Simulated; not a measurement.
# Notes on EuBiSe2

```
Bi Eu Se
1.0
     2.07051    3.68651   -0.01047
    -2.12206    3.71627   -0.00776
     0.01236   -2.48637    7.45963
Bi Eu Se
1 1 2
Cartesian
  2.0228 3.7244 0.0715
  -0.0636 2.4612 3.7713
  -0.1092 4.9521 1.6246
  0.0149 0.0099 5.8715
```

Method: PBE, with U_eff = 4.4 eV on Eu f (all-electron-ortho-atomic projectors), non-collinear spin; PAW, plane waves to 420 eV, 5×5×3 (shifted by 0, 0.5, 0 steps) mesh, fermi-dirac occupations (width 0.1 eV), atoms fixed.

Magnetic state (reached from a saved solution, and it need not be the lowest): Eu2 along (-0.45, -0.89, -0.02).

**Question.** Which atom feels the largest force, and which way?

**Answer.** The largest is on Se3: 1.13 eV/Å, components (0.09, 0.11, 1.12). It makes 130° with the line to a nearest neighbour, Bi1 at 2.84 Å.

**Question.** How large are the moments?

**Answer.** Eu2 7.12 μB of spin moment in Bader basins; net size 7.34 μB a cell.

**Question.** Give the Bader charges.

**Answer.** Bader charges in e: Eu +1.26, Bi +0.90, Se -1.08. In the mean Eu gives up most and Se takes most.

**Question.** What happens at the Fermi level?

**Answer.** It is a metal, with about 2.3 states/eV a cell as the mean within 0.25 eV of the Fermi level, mostly Bi p (39 %), Eu d (28 %) and Se p (14 %).

**Question.** Describe some of the short contacts.

**Answer.** Bi–Se at 2.84 Å: least valence density 0.32 e/Å³ and ELF 0.36 there. Eu–Se at 3.19 Å: least valence density 0.15 e/Å³ and ELF 0.12 there. Both are smooth PAW fields, read partly inside the augmentation spheres.

**Question.** What does the stress say?

**Answer.** The pressure is 3.7 GPa (compression positive), so with the atoms held at these fractions the cell would first expand; the forces are large, so a full relaxation may end otherwise. The principal stresses -0.2, 5.4, 5.8 GPa differ, so its shape would change too.

Origin: a cell with some sites substituted, so it need not be a known compound. Caveats: the k mesh is coarse if the cell is a metal.

The run behind this (4 atoms in its input) needed 2.3 min of wall time on 2 threads (processor not recorded). The program was a development build.
